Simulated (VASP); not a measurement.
**BeTe: single point with r2SCAN**

Crystal: BeTe.

```
CELL_PARAMETERS angstrom
3.99426 0.00000 0.00000
-1.99713 3.45913 0.00000
0.00000 0.00000 6.59102
ATOMIC_POSITIONS crystal
Be 0.33333 0.66667 0.00055
Be 0.66667 0.33333 0.50055
Te 0.66667 0.33333 0.87432
Te 0.33333 0.66667 0.37432
```

The cell was built by a generator and needn't be a form met in nature.

```json
{
 "Program": "VASP 6.6.1",
 "Task": "single point",
 "Functional": "r2SCAN",
 "Potentials or basis": "VASP PAW PBE potentials, release 64 (Be, Te)",
 "Cutoff": "520 eV",
 "k mesh": "7 × 7 × 4",
 "Occupations": "gaussian, width 0.03 eV",
 "Spin": "no spin polarisation",
 "Further INCAR settings": "ALGO = Normal; EDIFF = 1e-06"
}
```

| Quantity | Value |
| --- | --- |
| Pressure | -0.2 GPa |
| Largest force | 0.009 eV/Å |
| Band gap on the k mesh | 2.62 eV, indirect (least direct gap 3.19 eV) |

Forces in eV/Å, atoms in the order of the input:
```
Be   0.000  0.000  0.009
Be   0.000  0.000  0.009
Te   0.000  0.000 -0.009
Te   0.000  0.000 -0.009
```

Levels at points of the mesh, in eV from the valence-band top:
```csv
k point,band 4,band 5,band 6,band 7,band 8,band 9,band 10,band 11,band 12
"(0.00, 0.00, 0.00)",-1.25,-1.25,-0.18,0.00,0.00,3.19,3.80,3.80,3.93
"(0.00, 0.00, 0.50)",-3.48,-0.71,-0.71,-0.71,-0.71,3.68,3.68,4.64,4.64
```

It took 2.2 min on 1 thread of Intel(R) Xeon(R) Platinum 8259CL CPU @ 2.50GHz (Skylake/Cascade Lake) (shared host), peak memory 0.22 GiB.

Caveat: the PAW data sets were made with another functional, which shifts forces and pressure a little; spin-orbit coupling is left out, which moves the levels of the heavy elements; an odd mesh through Γ misses points on the zone boundary, where band edges often lie.
